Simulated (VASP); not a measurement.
A run of VASP 6.6.1:

The input INCAR:

```
SYSTEM = ZrS2
PREC = Accurate ; ENCUT = 520
EDIFF = 1E-6 ; ISMEAR = 0
SIGMA = 0.04 ; LREAL = .FALSE.
LASPH = .TRUE. ; NELM = 100
ALGO = Fast ; ISIF = 2
LWAVE = .FALSE. ; LCHARG = .FALSE.
LDIPOL = .TRUE. ; IDIPOL = 3
DIPOL = 0.5 0.5 0.611 ; GGA = PE
IVDW = 12 ; NBANDS = 46
```

File KPOINTS:

```
regular mesh
0
G
  6 6 1
  0 0 0
```

Contents of POSCAR:

```
ZrS2
1.0
    5.0380249558      4.3630575966      0.0000000000
   -6.2975311948      2.1815287983      0.0000000000
    0.0000000000      0.0000000000     23.9135491915
S Zr
6 3
Direct
    0.9047618333      0.5238094667      0.5502679056
    0.5714285000      0.8571428000      0.5500299166
    0.2380951667      0.1904761333      0.5559417843
    0.5728271315      0.1902344757      0.6681244734
    0.2383368243      0.5254497558      0.6681244734
    0.9031215442      0.8557441685      0.6681244734
    0.5694409923      0.5218979161      0.6124917907
    0.2381711238      0.8591303077      0.6124917907
    0.9066733839      0.1904001762      0.6124917907
```

Potentials or basis: VASP PAW PBE potentials, release 64 (S, Zr_sv).

Run with:

```console
$ cat potpaw_PBE.64/S/POTCAR potpaw_PBE.64/Zr_sv/POTCAR > POTCAR
$ mpirun -np 1 vasp_std > vasp.out
```

Hardware: 1 thread of Intel(R) Xeon(R) Platinum 8488C (Sapphire Rapids), on a shared host.

Problem. How long does it take, and how much memory?

Solution. It took 28 min on 1 thread of Intel(R) Xeon(R) Platinum 8488C (Sapphire Rapids), with other jobs on the host, peak memory 1 GiB. Counts: scf iterations 34, k points 8.
